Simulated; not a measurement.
Al started on a C site in 4H-SiC, 96 atoms, charge −1

Computed with an electronic-structure code, DFT, PBEsol, PAW, plane waves.

Command:

```sh
dft run in.yaml --threads 7 --pin off --max-ram 13300MiB --runs-dir r --events-out ev --progress --plain
```

The input less its lattice and atoms:

```yaml
crystal:
  symmetry: { detect: false }
kpoints:
  mp_grid: { grid: [1, 1, 1], shift: [0.25, 0.25, 0.25] }
hamiltonian:
  xc: pbesol
total_charge: -1
scf:
  occupations: { method: fermi_dirac, width: 0.01 }
relax:
  f_tol: 0.03
  max_steps: 80
  escape_saddle: false
  adjacent_minimum: "off"
output:
  forces: true
  eigenvalues: true
  populations: true
  charged_corrections: { epsilon: 9.7 }
```

Start:

```
Si C Al
1.0
     9.23420    0.00000    0.00000
     0.00000   10.66274    0.00000
     0.00000    0.00000   10.07595
Si C Al
48 47 1
Direct
  0.99965 0.99989 0.50074
  0.33319 0.00072 0.49782
  0.16881 0.24534 0.49986
  0.00148 0.49727 0.49903
  0.66441 0.99940 0.49728
  0.49829 0.24868 0.49775
  0.33519 0.50056 0.49911
  0.16488 0.74499 0.50366
  0.83191 0.25253 0.49766
  0.66696 0.50402 0.50219
  0.49900 0.75019 0.49969
  0.83467 0.74667 0.49783
  0.00078 0.16870 0.24856
  0.33079 0.16643 0.24917
  0.16817 0.41719 0.25070
  0.00023 0.66715 0.25017
  0.66625 0.16870 0.24658
  0.49984 0.41738 0.25047
  0.33282 0.66545 0.25213
  0.17100 0.91750 0.25175
  0.83453 0.41164 0.24814
  0.66449 0.66939 0.24921
  0.49862 0.91650 0.25261
  0.83186 0.91707 0.25241
  0.16669 0.08302 0.75179
  0.00088 0.33545 0.75089
  0.49949 0.08129 0.75151
  0.33866 0.33003 0.75055
  0.16822 0.58413 0.75099
  0.00184 0.83274 0.74886
  0.83578 0.08218 0.75035
  0.66509 0.33187 0.74861
  0.50125 0.58427 0.74896
  0.33397 0.83263 0.75297
  0.83644 0.58668 0.75066
  0.66841 0.83372 0.74988
  0.00100 0.00229 0.99949
  0.32981 0.00054 0.99745
  0.16902 0.24767 0.99672
  0.99868 0.49819 0.00043
  0.66798 0.00139 0.99773
  0.50374 0.24890 0.00008
  0.33428 0.50018 0.00173
  0.16902 0.74937 0.00012
  0.83075 0.24787 0.00049
  0.66719 0.49911 0.99767
  0.50197 0.75198 0.99898
  0.83022 0.74900 0.00062
  0.00555 0.00317 0.18901
  0.33597 0.00054 0.18863
  0.16894 0.24988 0.18874
  0.99777 0.49697 0.18760
  0.66445 0.99889 0.18807
  0.50264 0.24763 0.18745
  0.33306 0.50025 0.18570
  0.16875 0.74960 0.18679
  0.83442 0.24592 0.18622
  0.66792 0.50060 0.18439
  0.49702 0.74779 0.18738
  0.83386 0.75223 0.18933
  0.99990 0.99816 0.68564
  0.33096 0.00059 0.68997
  0.16417 0.24962 0.68974
  0.00050 0.50204 0.68631
  0.66659 0.00149 0.68789
  0.49992 0.24901 0.68776
  0.33157 0.50109 0.68510
  0.16841 0.75067 0.68985
  0.83988 0.25134 0.68688
  0.66514 0.50109 0.68814
  0.49741 0.75020 0.68505
  0.83463 0.74745 0.68537
  0.00223 0.16905 0.43736
  0.33277 0.16866 0.43920
  0.16410 0.41521 0.43725
  0.00086 0.66607 0.43264
  0.66518 0.16570 0.43967
  0.33591 0.66562 0.43662
  0.16778 0.91762 0.43619
  0.83151 0.41549 0.43878
  0.66871 0.66944 0.43578
  0.50049 0.92086 0.43681
  0.83469 0.91769 0.43811
  0.16807 0.08202 0.94024
  0.00021 0.33391 0.93637
  0.50177 0.08409 0.93685
  0.33748 0.33382 0.93607
  0.16664 0.58378 0.93682
  0.99778 0.83274 0.93730
  0.83334 0.08188 0.93886
  0.66182 0.33331 0.93926
  0.50096 0.58362 0.93631
  0.33165 0.83022 0.94093
  0.83418 0.58164 0.93756
  0.66797 0.83590 0.93864
  0.50162 0.41604 0.43425
```

Steps:

```tsv
step	energy less the first (eV)	largest force component (eV/Å)
start	0.000	12.448
1	-5.671	3.521
2	-6.934	0.433
3	-6.969	0.122
4	-6.971	0.029
```

End:

```
Si C Al
1.0
     9.23420    0.00000    0.00000
     0.00000   10.66274    0.00000
     0.00000    0.00000   10.07595
Si C Al
48 47 1
Direct
  0.00052 0.00325 0.49985
  0.33099 0.99507 0.49946
  0.16858 0.25047 0.49872
  0.00096 0.49902 0.49906
  0.67014 0.99542 0.49958
  0.50005 0.22225 0.51074
  0.30957 0.51392 0.51074
  0.16336 0.75289 0.49960
  0.83253 0.25086 0.49891
  0.69151 0.51440 0.51096
  0.50066 0.74896 0.49887
  0.83788 0.75305 0.49964
  0.00029 0.16772 0.25052
  0.33442 0.16550 0.24957
  0.16769 0.41747 0.24960
  0.00037 0.66632 0.24990
  0.66621 0.16568 0.24956
  0.49995 0.41672 0.21888
  0.33240 0.66643 0.24930
  0.16593 0.91674 0.25059
  0.83290 0.41765 0.24988
  0.66822 0.66649 0.24949
  0.50036 0.91577 0.25027
  0.83473 0.91676 0.25061
  0.16756 0.08347 0.74979
  0.00040 0.33356 0.74954
  0.50036 0.07834 0.75266
  0.33348 0.33302 0.74943
  0.16323 0.58518 0.75270
  0.00036 0.83500 0.75031
  0.83313 0.08354 0.74984
  0.66711 0.33308 0.74950
  0.50035 0.58332 0.74966
  0.33316 0.83205 0.74999
  0.83738 0.58510 0.75288
  0.66760 0.83207 0.75002
  0.00033 0.00112 0.00012
  0.33329 0.99814 0.00062
  0.16739 0.25029 0.00005
  0.00025 0.50051 0.00120
  0.66730 0.99822 0.00067
  0.50025 0.24616 0.99467
  0.33041 0.50180 0.99450
  0.16570 0.75059 0.00054
  0.83311 0.25035 0.00014
  0.66998 0.50164 0.99465
  0.50028 0.74905 0.00014
  0.83494 0.75059 0.00058
  0.00036 0.00112 0.18732
  0.33319 0.99852 0.18749
  0.16766 0.25015 0.18760
  0.00023 0.49976 0.18750
  0.66758 0.99862 0.18753
  0.50043 0.24397 0.17864
  0.32805 0.50308 0.17810
  0.16614 0.75077 0.18721
  0.83306 0.25028 0.18774
  0.67234 0.50285 0.17850
  0.50038 0.74915 0.18764
  0.83464 0.75077 0.18723
  0.00026 0.00136 0.68750
  0.33288 0.99809 0.68722
  0.16724 0.24994 0.68651
  0.00045 0.49981 0.68680
  0.66778 0.99810 0.68730
  0.50023 0.24388 0.69640
  0.32859 0.50255 0.69624
  0.16561 0.75086 0.68731
  0.83332 0.25007 0.68663
  0.67194 0.50260 0.69657
  0.50033 0.74942 0.68656
  0.83503 0.75077 0.68737
  0.00024 0.16890 0.43801
  0.32856 0.15749 0.43721
  0.16175 0.41624 0.43672
  0.00076 0.66558 0.43770
  0.67223 0.15822 0.43732
  0.32833 0.67490 0.43704
  0.16273 0.91702 0.43802
  0.83958 0.41694 0.43733
  0.67289 0.67533 0.43713
  0.50060 0.91556 0.43808
  0.83824 0.91707 0.43803
  0.16759 0.08346 0.93804
  0.00024 0.33353 0.93804
  0.50028 0.07784 0.93806
  0.33326 0.33301 0.93693
  0.16284 0.58573 0.93780
  0.00030 0.83517 0.93802
  0.83308 0.08353 0.93812
  0.66724 0.33294 0.93695
  0.50029 0.58363 0.93686
  0.33320 0.83192 0.93801
  0.83761 0.58563 0.93793
  0.66743 0.83197 0.93809
  0.50083 0.41538 0.43807
```

Self-consistency was reached.

Time: 2.2 min of wall time on 7 threads of a Neoverse-V2 processor, on a host shared with other runs; peak host memory 1.9 GiB.

(1) How much energy did the relaxation gain, and which atom moved most?

The one k point has no symmetry partners, which can distort the end along one axis.

Results:

(1) 6.97 eV in 4 steps, from a start with small random displacements; atom 18 (Si) moved 0.32 Å, the median atom 0.04 Å (drift of the whole cell removed).
